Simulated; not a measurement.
# TiTe: all-electron results

```
Ti Te
1.0
     3.63259    0.00000    0.00000
    -1.81629    3.14591    0.00000
     0.00000    0.00000    8.93637
Ti Te
2 2
Direct
  0.33333 0.66667 0.03535
  0.66667 0.33333 0.53535
  0.33333 0.66667 0.34065
  0.66667 0.33333 0.84065
```

Atoms are numbered in the order listed.

The conventional cell has a = 3.633 Å, b = 3.633 Å, c = 8.936 Å, α = 90.00°, β = 90.00°, γ = 120.00°. Ti (atom 1) has 4 Te at 2.73 Å as nearest neighbours. Te (atom 3) has 4 Ti at 2.73 Å as nearest neighbours.

The structure comes from a relaxation in the same program, started in the wurtzite type, and has space group P6_3mc. Whether it is a known phase or the ground state wasn't checked.

Spin–orbit coupling is left out, though it moves levels of the heavy atoms by tenths of an eV or more.

All numbers are computed: DFT, PBE, all-electron LAPW, scalar-relativistic; DFT, PBE, PAW with the program's default frozen-core files, scalar-relativistic.

For LAPW: a Γ-centred 8×8×5 k mesh, Fermi–Dirac smearing of 0.05 eV, basis error target 1 meV/atom, no spin polarisation. PAW takes a cutoff of 420 eV at this cell. The runs share mesh, smearing and spin set-up. Values come from LAPW unless marked.

```
Bader charges (from the PAW run) : Ti1 +1.03, Te3 -1.03 e
Band gap                         : none at this level of theory (metallic, semimetallic, or a small gap that the functional closes)
Volume per atom                  : 172.3 bohr³
Pressure at this cell            : 0.00 GPa
```

**Question.** Give the computed value. Löwdin charges (with 0.43 e of the cell spilling out of the atomic basis, so their sizes and signs hang on that basis).

**Answer.** Ti1 0.39, Te3 -0.18 e.

**Question.** Predict this quantity. Density of states at the Fermi level (0.2 eV bin).

**Answer.** 1.07 states/eV per cell.

Time and hardware: of two timed runs behind this (inputs of 4 atoms), the shorter needed 62 s of wall time and the longer 2 min, on one thread (processor not recorded). Launch command: `dft run input.yaml --threads 1 --pin off --max-ram 3072MiB --backend cpu --events-out ev --progress --plain --runs-dir out`. The program was a development build.
